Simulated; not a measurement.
**O started on a Si site in diamond Si, 128 atoms, charge −2**

All numbers come from an electronic-structure code (PAW, plane waves, no spin–orbit coupling) at the single k point (¼, ¼, ¼) without its symmetry partners. The atoms were relaxed with PBEsol in a fixed cell; other functionals are single points on those atoms unless said otherwise. The valence top and gap of the host come from its small cell on a dense mesh, with the band extrema sought between the mesh points, lined up by the mean potential, PBEsol gap 0.46 eV, r²SCAN gap 0.76 eV. The charge correction uses an assumed dielectric constant of 11.7.

Cell: a = 15.366 Å, b = 15.366 Å, c = 15.366 Å, α = 60.00°, β = 60.00°, γ = 60.00°.

Nearest atoms after relaxation, from the placed atom (for vacancies from the middle of the vacant sites): Si at 1.70 Å, Si at 1.70 Å, Si at 2.90 Å, Si at 2.99 Å, Si at 3.22 Å, Si at 3.22 Å, Si at 3.26 Å, Si at 3.27 Å.

Chemical potentials μ are those of reference phases of the elements at zero temperature by the same functional (the usual solids, diamond for C, grey Sn, and the molecules H2, N2, O2, F2, Cl2, Br2 and S8).

| functional | E(defect) − E(host) − Σ nμ + q·E_VBM (eV) | monopole (eV) | alignment (eV) | formation energy at E_F = VBM (eV) | moment (μB) | wall time, shared host |
| --- | --- | --- | --- | --- | --- | --- |
| PBEsol | -0.15 | 0.52 | -0.03 | 0.34 | 0 (no spin) | 35 s on NVIDIA GB300 (relaxation) |

Estimate the formation energy and moment that r²SCAN gives on these atoms.

1.05 eV at E_F = VBM (0.53 eV before the monopole term 0.52 eV and the alignment 0.00 eV), moment 0 (no spin).

r²SCAN one-electron levels near the gap (the ten most localised at most), from the host's valence top, not corrected for the charge's images:

| level (eV) | spin | filling | atoms sharing it | element of the atom with most weight |
| --- | --- | --- | --- | --- |
| -0.20 | both | 2.00 | 120.6 | spread |
| -0.14 | both | 2.00 | 107.3 | spread |
| 0.79 | both | 1.98 | 26.8 | Si |
| 0.89 | both | 0.02 | 125.0 | spread |
| 0.93 | both | 0.00 | 120.1 | spread |
| 0.96 | both | 0.00 | 55.9 | spread |

The charge may sit partly in a band of the host, at the cell's one k point and not at the band edge; then the formation energy is too high and the charge correction doesn't apply as it stands.

The runs had no spin polarisation though PBEsol leaves holes or close levels at the Fermi level; a state of higher spin may be lower.

One k point and a cell of this size can leave errors of several tenths of an eV in such numbers.
